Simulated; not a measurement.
Computed with an electronic-structure code, DFT PBE, scalar-relativistic, plane waves, PAW. All cells share a 420 eV cutoff and Γ-centred k meshes spaced at most about 0.3 Å⁻¹ (about 0.25 or finer for metals, 2π included). No spin polarisation.

All energies are static (0 K, no zero-point motion).

Two forms of WSe3 were relaxed alike.

A.

```
CELL_PARAMETERS angstrom
3.02565 0.00000 0.00000
0.00000 3.02565 0.00000
0.00000 0.00000 10.62434
ATOMIC_POSITIONS crystal
W 0.50000 0.50000 0.50000
Se 0.00000 0.00000 0.35154
Se 0.00000 0.00000 0.64846
Se 0.00000 0.00000 0.00000
```

B.

```
CELL_PARAMETERS angstrom
4.94250 0.00000 0.00000
0.00000 4.94250 0.00000
0.00000 0.00000 4.94250
ATOMIC_POSITIONS crystal
W 0.00000 0.00000 0.00000
Se 0.00000 0.00000 0.50000
Se 0.00000 0.50000 0.00000
Se 0.50000 0.00000 0.00000
```

**Question.** Which form is favoured at zero pressure, and by what margin per atom?

**Answer.** A is lower, by 161 meV/atom. A has space group P4/mmm (No. 123), 24.3 Å³/atom and no gap on its mesh; B has the ReO3 type, space group Pm-3m (No. 221), 30.2 Å³/atom and no gap. Counting Se atoms around W (those within 1.25 times the shortest such distance or 1.15 times the sum of covalent radii), A has W 8 and B has W 6. Even the lower one lies +0.04 eV/atom against the reference forms of the elements (uncorrected), so neither is stable at this level. Both come from invented guesses. The lowest form computed isn't among them: it has space group Pmmn (No. 59), 25.7 Å³/atom and lies 294 meV/atom below the best shown.

Weakly bound directions are ill-defined at this level, which has no dispersion term (P4/mmm), and this can change margins and order among such cells. Spin–orbit coupling, which can matter for W, is left out. The zero gap of Pm-3m may come from the functional, which often closes small gaps. Cells relaxed within their symmetry can be saddle points. Some types were kept out of the candidates beforehand, so the set may lack a known form.
